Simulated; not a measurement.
Level of theory: DFT PBE, scalar-relativistic, plane waves, PAW. Several structures of ZnSi₂N₂ were relaxed, and the powder pattern of one of them was computed from 10° to 70° in 2θ (λ = 1.5406 Å; lines under 1 % are left out).

Cu Kα1 powder pattern (kinematic, no thermal factors).
```json
{"2θ (°)": "26.86", "relative intensity": "33"}
{"2θ (°)": "35.18", "relative intensity": "47"}
{"2θ (°)": "40.57", "relative intensity": "100"}
{"2θ (°)": "41.32", "relative intensity": "27"}
{"2θ (°)": "42.70", "relative intensity": "6"}
{"2θ (°)": "50.60", "relative intensity": "36"}
{"2θ (°)": "55.36", "relative intensity": "1"}
{"2θ (°)": "56.48", "relative intensity": "1"}
{"2θ (°)": "58.21", "relative intensity": "7"}
{"2θ (°)": "60.36", "relative intensity": "3"}
{"2θ (°)": "66.20", "relative intensity": "4"}
{"2θ (°)": "66.78", "relative intensity": "43"}
{"2θ (°)": "68.31", "relative intensity": "5"}
```

Question: Which structure gives it?
A.

```cif
data_structure
_symmetry_space_group_name_H-M 'P4_2/mmc'
_symmetry_Int_Tables_number 131
_cell_length_a 5.2779
_cell_length_b 5.2779
_cell_length_c 4.1432
_cell_angle_alpha 90.000
_cell_angle_beta 90.000
_cell_angle_gamma 90.000
_cell_volume 115.42
loop_
_atom_site_label
_atom_site_type_symbol
_atom_site_symmetry_multiplicity
_atom_site_Wyckoff_symbol
_atom_site_fract_x
_atom_site_fract_y
_atom_site_fract_z
_atom_site_occupancy
Zn1 Zn 2 e 0.00000 0.00000 0.75000 1
Si1 Si 4 m 0.24161 0.50000 0.00000 1
N1 N 4 k 0.50000 0.26077 0.00000 1
```

B.

```cif
data_structure
_symmetry_space_group_name_H-M 'P-3m1'
_symmetry_Int_Tables_number 164
_cell_length_a 3.3619
_cell_length_b 3.3619
_cell_length_c 6.8571
_cell_angle_alpha 90.000
_cell_angle_beta 90.000
_cell_angle_gamma 120.000
_cell_volume 67.12
loop_
_atom_site_label
_atom_site_type_symbol
_atom_site_symmetry_multiplicity
_atom_site_Wyckoff_symbol
_atom_site_fract_x
_atom_site_fract_y
_atom_site_fract_z
_atom_site_occupancy
Zn1 Zn 1 a 0.00000 0.00000 0.00000 1
Si1 Si 2 d 0.33333 0.66667 0.60325 1
N1 N 2 d 0.33333 0.66667 0.84310 1
```

C.

```cif
data_structure
_symmetry_space_group_name_H-M 'I4/mmm'
_symmetry_Int_Tables_number 139
_cell_length_a 3.6047
_cell_length_b 3.6047
_cell_length_c 8.4637
_cell_angle_alpha 90.000
_cell_angle_beta 90.000
_cell_angle_gamma 90.000
_cell_volume 109.98
loop_
_atom_site_label
_atom_site_type_symbol
_atom_site_symmetry_multiplicity
_atom_site_Wyckoff_symbol
_atom_site_fract_x
_atom_site_fract_y
_atom_site_fract_z
_atom_site_occupancy
Zn1 Zn 2 a 0.00000 0.00000 0.00000 1
Si1 Si 4 e 0.00000 0.00000 0.33296 1
N1 N 4 d 0.50000 0.00000 0.25000 1
```

Answer: C. Its strongest line, at 2θ = 40.57°, has d = λ/(2 sin θ) = 2.222 Å and is the (1 0 3) reflection of the conventional I4/mmm cell with a = 3.605 Å, c = 8.464 Å. The others have their strongest lines at 38.1° (A); 33.4° (B).

The cells needn't be stable.
